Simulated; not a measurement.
All numbers below come from DFT PBE, scalar-relativistic, plane waves, PAW. All cells share a 420 eV cutoff and Γ-centred k meshes spaced about 0.3 Å⁻¹ or finer (0.25 for metals, 2π included). No spin polarisation.

Relaxed structures of Bi5O2, with energies over the first row. Coordination counts Bi atoms around O (those within 1.25 times the shortest such distance or 1.15 times the sum of covalent radii; a plus sign parts nearer from farther groups).

```json
{"#": "1", "form": "I4/mmm", "sites": "Bi 4e, 4e, 2a; O 4e", "V (Å³/atom)": "24.0", "coordination": "O 1+4", "ΔE (meV/atom)": "0"}
{"#": "2", "form": "I4/m", "sites": "Bi 8h, 2a; O 4d", "V (Å³/atom)": "25.2", "coordination": "O 4", "ΔE (meV/atom)": "0"}
{"#": "3", "form": "C2/m", "sites": "Bi 2a, 4i, 4i; O 4i", "V (Å³/atom)": "24.9", "coordination": "O 3+2", "ΔE (meV/atom)": "5"}
```

A further structure, relaxed alike:

```xyz
7
Lattice="-1.9833 1.9833 11.2104 1.9833 -1.9833 11.2104 1.9833 1.9833 -11.2104" Properties=species:S:1:pos:R:3 pbc="T T T"
Bi    0.0000    0.0000   15.5436
Bi    0.0000    0.0000    6.8773
Bi    0.0000    0.0000    1.9478
Bi    0.0000    0.0000   20.4731
Bi    0.0000    0.0000   11.2104
O     0.0000    1.9833    5.6052
O     1.9833    0.0000    5.6052
```

Problem. Place it among the others.

Solution. It is the lowest, 63 meV/atom below row 1, with space group I4/mmm (No. 139) and 25.2 Å³/atom. Counting Bi atoms around O, this cell has O 4 and row 1 has O 1+4. Bi on a site of symmetry 4mm is surrounded by 4 O at 2.36 Å, 12 Bi at 3.68–3.97 Å and 1 Bi at 4.33 Å; around Bi on a second site of symmetry 4mm lie 4 Bi at 3.41 Å, 4 Bi at 3.68 Å and 5 Bi at 3.90–3.97 Å; Bi on a site of symmetry 4/mmm has 8 Bi at 3.41 Å, 4 Bi at 3.97 Å and 2 Bi at 4.33 Å; O has 4 Bi at 2.36 Å and 4 O at 2.80 Å.

For metals, differences of a few meV/atom aren't resolved. These runs have no spin–orbit coupling, which can matter for Bi. In I4/mmm at 25.2 Å³/atom, I4/mmm at 24.0 Å³/atom, I4/m, C2/m an odd number of electrons in the primitive cell allows no gap without spin; a larger cell or a magnetic state could open one. With atoms moved at random, the further cell came back. Row 1, row 2 and row 3 had no clear such test and can be saddle points. Some types were kept out of the candidates beforehand, so the set may lack a known form.

Run times: 4 of the runs behind this (PBE cell relaxation; inputs of 7 atoms) took 2.1 to 5.5 min of wall time each, on one thread of Intel Xeon Platinum 8488C (Sapphire Rapids). Launch command: `dft run input.yaml --threads 1 --pin off --max-ram 2560MiB --backend cpu --events-out ev --progress --plain --runs-dir out`. The hosts were shared, so the times are rough. The program was a development build.
